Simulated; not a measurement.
Candidate structures of ZnSe

All numbers below come from DFT, PBE, all-electron LAPW, scalar-relativistic.

Each cell is taken as listed (from a database or a relaxation; residual pressures are under 0.6 GPa and forces under 0.08 eV/Å), on meshes of about 0.2 Å⁻¹ spacing; energies are extrapolated to zero smearing, with no zero-point or thermal terms. Other structures, the observed one among them, may be missing from this set and lie lower. No run is spin-polarised.

Q: Order the structures by energy per atom, lowest first, and give the differences.
A.
Space group P6_3mc (No. 186). a = 4.047 Å, b = 4.047 Å, c = 6.646 Å, α = 90.00°, β = 90.00°, γ = 120.00°
| atom | site | symmetry | x | y | z |
| --- | --- | --- | --- | --- | --- |
| Zn | 2b | 3m. | 0.3333 | 0.6667 | 0.0009 |
| Se | 2b | 3m. | 0.3333 | 0.6667 | 0.3751 |
(wurtzite type, relaxed by us; 12×12×6 mesh on the primitive cell, smearing 0.05 eV, P = 0.0 GPa)
B.
```cif
data_structure
_symmetry_space_group_name_H-M 'Fm-3m'
_symmetry_Int_Tables_number 225
_cell_length_a 5.3672
_cell_length_b 5.3672
_cell_length_c 5.3672
_cell_angle_alpha 90.000
_cell_angle_beta 90.000
_cell_angle_gamma 90.000
_cell_volume 154.62
loop_
_atom_site_label
_atom_site_type_symbol
_atom_site_symmetry_multiplicity
_atom_site_Wyckoff_symbol
_atom_site_fract_x
_atom_site_fract_y
_atom_site_fract_z
_atom_site_occupancy
Zn1 Zn 4 a 0.00000 0.00000 0.00000 1
Se1 Se 4 b 0.50000 0.00000 0.00000 1
```
(rocksalt type, relaxed by us; 13×13×13 mesh on the primitive cell, smearing 0.08 eV, P = 0.1 GPa)

A: A (0 meV/atom), B (303 meV/atom).

Timing: of two timed runs behind this (inputs of 2 to 4 atoms), the shorter took 32 s of wall time and the longer 4.7 min, on one thread of Arm Neoverse V1 (where recorded). Launch command of the longer: `dft run input.yaml --threads 1 --pin off --max-ram 3072MiB --backend cpu --events-out ev --progress --plain --runs-dir out`. Some hosts were shared, and the program was a development build.
